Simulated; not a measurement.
Method: DFT PBE, scalar-relativistic, plane waves, PAW. All cells share a 420 eV cutoff and Γ-centred k meshes spaced about 0.3 Å⁻¹ or finer (0.25 for metals, 2π included). Collinear spin where magnetic atoms keep a moment.

These are static total energies at zero pressure.

Compare these two cells of Ti₃Sb₂Se₃, each relaxed at this level.

A. (no moments)

Space group P-6m2 (No. 187). a = 7.430 Å, b = 7.430 Å, c = 3.486 Å, α = 90.00°, β = 90.00°, γ = 120.00°
```json
{"atom": "Ti", "site": "3j", "symmetry": "mm2", "x": "0.6381", "y": "0.8190", "z": "0.0000"}
{"atom": "Sb", "site": "1b", "symmetry": "-6m2", "x": "0.0000", "y": "0.0000", "z": "0.5000"}
{"atom": "Sb", "site": "1e", "symmetry": "-6m2", "x": "0.6667", "y": "0.3333", "z": "0.0000"}
{"atom": "Se", "site": "3k", "symmetry": "mm2", "x": "0.0358", "y": "0.5179", "z": "0.5000"}
```

B. (ferromagnetic moments up to 0.5 μB)

Space group P6_3/mcm (No. 193). a = 8.315 Å, b = 8.315 Å, c = 5.520 Å, α = 90.00°, β = 90.00°, γ = 120.00°
| atom | site | symmetry | x | y | z |
| --- | --- | --- | --- | --- | --- |
| Ti | 6g | m2m | 0.6291 | 0.6291 | 0.2500 |
| Sb | 4d | 3.2 | 0.3333 | 0.6667 | 0.0000 |
| Se | 6g | m2m | 0.7313 | 0.0000 | 0.2500 |

Question: Which would you expect to be lower, and how large is the difference?

Answer: A is lower, by 99 meV/atom. A has space group P-6m2 (No. 187), 20.8 Å³/atom and no gap on its mesh; B has space group P6_3/mcm (No. 193), 20.7 Å³/atom and no gap. Counting Sb or Se atoms around Ti (for each partner element, those within 1.25 times its shortest distance or 1.15 times the sum of covalent radii, where it is the nearest in units of that sum or under 1.3), A has Ti 6 and B has Ti 9. B holds Sb–Sb chains (shortest 2.76 Å); in A the shortest Sb–Sb distance is 3.49 Å. Their magnetic states differ too. Both come from trial cells of a structure search, whose lowest cell (P-3m1, 22.8 Å³/atom) lies 147 meV/atom below the lower of the two.

Spin–orbit coupling, which can matter for Sb, is left out. Another magnetic order may lie lower. Trial moments fell under 0.15 μB along the way in P-6m2; another start might hold them. Cells relaxed within their symmetry can be saddle points. Some types were kept out of the candidates beforehand, so the set may lack a known form.

Timing: 4 of the runs behind this (PBE cell relaxation; inputs of 8 to 16 atoms) took 2.3 to 23 min of wall time each, on one thread of Intel Xeon at 2.7 GHz. Launch command: `dft run input.yaml --threads 1 --pin off --max-ram 2560MiB --backend cpu --events-out ev --progress --plain --runs-dir out`. The hosts were shared, and the program was a development build.
